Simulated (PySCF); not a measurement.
Runs of PySCF 2.14.0 on OH2. The cell holds a molecule in a box, 3 atoms: a = 10.000 Å, b = 11.000 Å, c = 10.000 Å, α = 90.00°, β = 90.00°, γ = 90.00°. 

```tsv
task	level	conv_tol	exxdiv	grid for exchange and correlation	three-centre integrals	frozen core bands	gap on the mesh (eV)
atomic charges	HSE03	1e-07 Ha	ewald	Becke, atom-centred	read from an earlier run's file	-	(a)
MP2 correlation energy	HF	1e-08 Ha	ewald	-	read from an earlier run's file	1	18.39
atomic charges	PBE	1e-07 Ha	-	Becke, atom-centred	-	-	7.02
excitation energies (Tamm-Dancoff)	PBE0	1e-08 Ha	ewald	Becke, atom-centred	read from an earlier run's file	1	10.09
```

Alike in all rows: potentials or basis def2-svp (all-electron); no spin polarisation; cell as given; k mesh 1 × 1 × 1; smearing fixed.

Q: Estimate the missing entries.

A: (a) 9.38.

Caveats: this is a molecule in a periodic box at the Γ point, so its band gap is the HOMO-LUMO gap; the basis of atomic orbitals isn't converged, which shifts pressures, moduli and gaps; the basis is small and the box finite, so much correlation energy is missing and levels can be off by tenths of an eV (some runs); this program's HSE differs a little from the usual definition (some runs); the iterative solver can pass over a root and still report convergence (some runs).

Timing: 4 timed runs behind this (inputs of 3 atoms) needed 2.1 to 5.5 s of wall time each, on 2 threads of Intel Xeon at 2.7 GHz. The hosts were shared with other jobs.
